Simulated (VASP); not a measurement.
Crystal: ZnP.

```xyz
2
Lattice="3.4194 0.0000 0.0000 0.0000 3.4194 0.0000 0.0000 0.0000 3.4194" Properties=species:S:1:pos:R:3 pbc="T T T"
Zn    0.0000    0.0000    0.0000
P     1.7097    1.7097    1.7097
```

The cell was built by a generator and needn't be a form met in nature.

Base run:

```yaml
Program: VASP 6.6.1
Functional: AM05
Potentials_or_basis: VASP PAW PBE potentials, release 64 (Zn, P)
Cutoff: 520 eV
k_mesh: 8 × 8 × 8
Occupations: fermi-dirac, width 0.05 eV
Spin: no spin polarisation
```

Its results: pressure -14.9 GPa.

The run is repeated on the same cell with these changes: functional from AM05 to SCAN. What comes out?

Pressure -13.9 GPa.

Caveats: the PAW data sets were made with another functional, which shifts forces and pressure a little.

Run times: of two timed runs behind this (inputs of 2 atoms), the shorter took 26 s of wall time and the longer 1.8 min, on one MPI rank of Intel Xeon Platinum 8488C (Sapphire Rapids). The hosts were shared with other jobs, which can slow a run.
